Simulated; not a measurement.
This TePtW5 structure is the end of a relaxation. The cell was found from a proposed guess, not taken from experiment.

The calculation used an electronic-structure code, DFT PBE, scalar-relativistic, plane waves, PAW. Cutoff 420 eV, Γ-centred mesh, Gaussian smearing, no spin polarisation.

```
Te Pt W
1.0
     3.22635    0.00000    0.00000
     0.00000    3.22635    0.00000
     0.00000    0.00000   24.65916
Te Pt W
2 2 10
Cartesian
  0.0000 1.6132 22.7468
  1.6132 0.0000 1.9124
  1.6132 0.0000 20.8495
  0.0000 1.6132 3.8096
  1.6132 0.0000 5.3299
  0.0000 1.6132 6.8123
  0.0000 1.6132 9.9660
  1.6132 0.0000 11.5380
  1.6132 0.0000 8.3872
  1.6132 0.0000 17.8468
  0.0000 1.6132 16.2719
  1.6132 0.0000 14.6932
  0.0000 1.6132 13.1212
  0.0000 1.6132 19.3293
```

The zero of energy is the elements' standard structures at the same level; no fitted shifts are applied.

**Question.** Find its symmetry and describe it.

**Answer.** P4/nmm (No. 129). Conventional cell: a = 3.226 Å, c = 24.659 Å. Te is surrounded by 4 Pt at 2.97 Å, 4 Te at 3.23 Å and 1 W at 3.42 Å; Pt has 4 W at 2.74 Å, 4 Te at 2.97 Å, 1 W at 3.00 Å and 4 Pt at 3.23 Å; W on its first site has 4 W at 2.72 Å, 4 Pt at 2.74 Å, 1 W at 3.06 Å, 4 W at 3.23 Å and 1 Te at 3.42 Å; around W on its second site lie 8 W at 2.72–2.77 Å, 1 Pt at 3.00 Å and 5 W at 3.15–3.23 Å; 3 more sites not described.

**Question.** How far does it lie from the elements in energy?

**Answer.** +0.07 eV/atom. A positive value: parting into the elements would lower its energy.

**Question.** Is it a metal?

**Answer.** Yes, bands cross the Fermi level on the 10×10×2 mesh.

The last run used a 10×10×2 mesh (in the run's order of axes) for its 14-atom cell and Gaussian smearing of 0.10 eV. These runs have no spin–orbit coupling, which can matter for Pt, Te and W. The reference form of Te is held partly by dispersion forces, which this level lacks. Symmetry constrained the relaxation, so the result can be a saddle point.

Run times: of two of the runs behind this (PBE cell relaxation; inputs of 14 atoms), the shorter took 95 s of wall time and the longer 15 min, on one thread of Intel Xeon Platinum 8375C (Ice Lake). Launch command: `dft run input.yaml --threads 1 --pin off --max-ram 2560MiB --backend cpu --events-out ev --progress --plain --runs-dir out`. The hosts were shared with other jobs. The program was a development build.
